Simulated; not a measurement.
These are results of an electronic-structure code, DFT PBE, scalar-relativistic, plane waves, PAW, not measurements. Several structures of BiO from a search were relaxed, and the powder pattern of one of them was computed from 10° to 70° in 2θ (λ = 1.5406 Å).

Cu Kα1 powder pattern (kinematic, no thermal factors).
2θ (°) (relative intensity): 25.91 (100), 26.43 (68), 36.96 (57), 37.35 (80), 46.02 (61), 53.27 (20), 54.42 (9), 60.16 (22), 60.43 (27), 61.23 (21), 66.86 (32), 67.62 (20)

Task: Which structure gives it?
A.

```
Bi O
1.0
    -1.72350    1.72350    6.97778
     1.72350   -1.72350    6.97778
     1.72350    1.72350   -6.97778
Bi O
2 2
Direct
  0.88715 0.88715 0.00000
  0.11285 0.11285 0.00000
  0.61606 0.61606 0.00000
  0.38394 0.38394 0.00000
```

B.

```
Bi O
1.0
     5.79129    0.00000    0.00000
     0.00000    5.92062    0.00000
     0.00000    0.00000    4.55367
Bi O
4 4
Direct
  0.25110 0.98100 0.25000
  0.74890 0.48100 0.25000
  0.74890 0.01900 0.75000
  0.25110 0.51900 0.75000
  0.87034 0.09382 0.25000
  0.12966 0.59382 0.25000
  0.12966 0.90618 0.75000
  0.87034 0.40618 0.75000
```

C.

```
Bi O
1.0
     3.63338    0.00000    0.00000
    -1.81669    3.14660    0.00000
     0.00000    0.00000   22.52823
Bi O
6 6
Direct
  0.33333 0.66667 0.05668
  0.66667 0.33333 0.94332
  0.33333 0.66667 0.76138
  0.00000 0.00000 0.61966
  0.66667 0.33333 0.23862
  0.00000 0.00000 0.38034
  0.00000 0.00000 0.80508
  0.33333 0.66667 0.57933
  0.66667 0.33333 0.69223
  0.00000 0.00000 0.19492
  0.66667 0.33333 0.42067
  0.33333 0.66667 0.30777
```

D.

```
Bi O
1.0
     3.43653    0.00000    0.00000
     0.00000    3.43653    0.00000
     0.00000    0.00000    3.36897
Bi O
1 1
Direct
  0.00000 0.00000 0.00000
  0.50000 0.50000 0.00000
```

Result: D. Its strongest line, at 2θ = 25.91°, has d = λ/(2 sin θ) = 3.436 Å and is the (1 0 0) reflection of the conventional P4/mmm cell with a = 3.437 Å, c = 3.369 Å. The others have their strongest lines at 26.6° (I4/mmm); 29.1° (Pbcm); 32.6° (P-3m1). In energy it lies 100 meV/atom above the lowest of those shown.

These are computed cells and needn't be stable.

Time and hardware: 4 of the runs behind this (PBE cell relaxation; inputs of 2 to 12 atoms) took 42 s to 9 min of wall time each, on one thread of Arm Neoverse V1. Launch command: `dft run input.yaml --threads 1 --pin off --max-ram 2560MiB --backend cpu --events-out ev --progress --plain --runs-dir out`. The hosts were shared, and the program was a development build.
